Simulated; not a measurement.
# Relaxing GaC3

All numbers below come from DFT PBE, scalar-relativistic, plane waves, PAW. Cutoff 420 eV, Γ-centred k mesh, Gaussian smearing, no spin polarisation in the final step.

The start puts GaC3 on the AlF3 structure type (R-3c, No. 167), with Ga in place of Al, C in place of F, at a guessed volume.

```xyz
8
Lattice="2.4722 1.4273 4.1603 -2.4722 1.4273 4.1603 0.0000 -2.8546 4.1603" Properties=species:S:1:pos:R:3 pbc="T T T"
Ga    0.0000    0.0000    6.2405
Ga    0.0000    0.0000    0.0000
C    -0.3585   -1.4273    5.2004
C     1.4153    0.4032    5.2004
C    -1.0568    1.0241    5.2004
C     0.3585    1.4273    7.2806
C    -1.4153   -0.4032    7.2806
C     1.0568   -1.0241    7.2806
```

Cell and atoms relax at zero pressure; the relaxation can't lower the symmetry of the start. After a coarse first stage the cell is made exact in the group found at 0.06 Å.

The zero of energy is the elements' standard structures at the same level; no fitted shifts are applied.

Task: Describe the relaxed structure.

Result: It keeps R-3c (No. 167), but not the shape of the type it started on. Conventional cell: a = 4.305 Å, c = 15.258 Å. Ga is coordinated by 6 C at 2.22 Å; around C lie 2 C at 1.44 Å.

Space group R-3c:H (No. 167). a = 4.305 Å, b = 4.305 Å, c = 15.258 Å, α = 90.00°, β = 90.00°, γ = 120.00°
```json
{"atom": "Ga", "site": "6b", "symmetry": "-3.", "x": "0.6667", "y": "0.3333", "z": "0.3333"}
{"atom": "C", "site": "18e", "symmetry": ".2", "x": "0.1927", "y": "0.0000", "z": "0.2500"}
```

Task: What are its volume, energy, density and gap?

Result: The volume per atom is 10.20 Å³, the density is 4.30 g/cm³ and the energy over the elements is 1.47 eV/atom. The gap on the 12×12×12 mesh is 0 eV (a metal).

The final run used a 12×12×12 mesh on its 8-atom cell and 0.10 eV smearing. The k mesh leaves about 4 meV/atom of noise in metals. A structure relaxed within its symmetry needn't be a true minimum. The steps took roughly 5 core-minutes in all.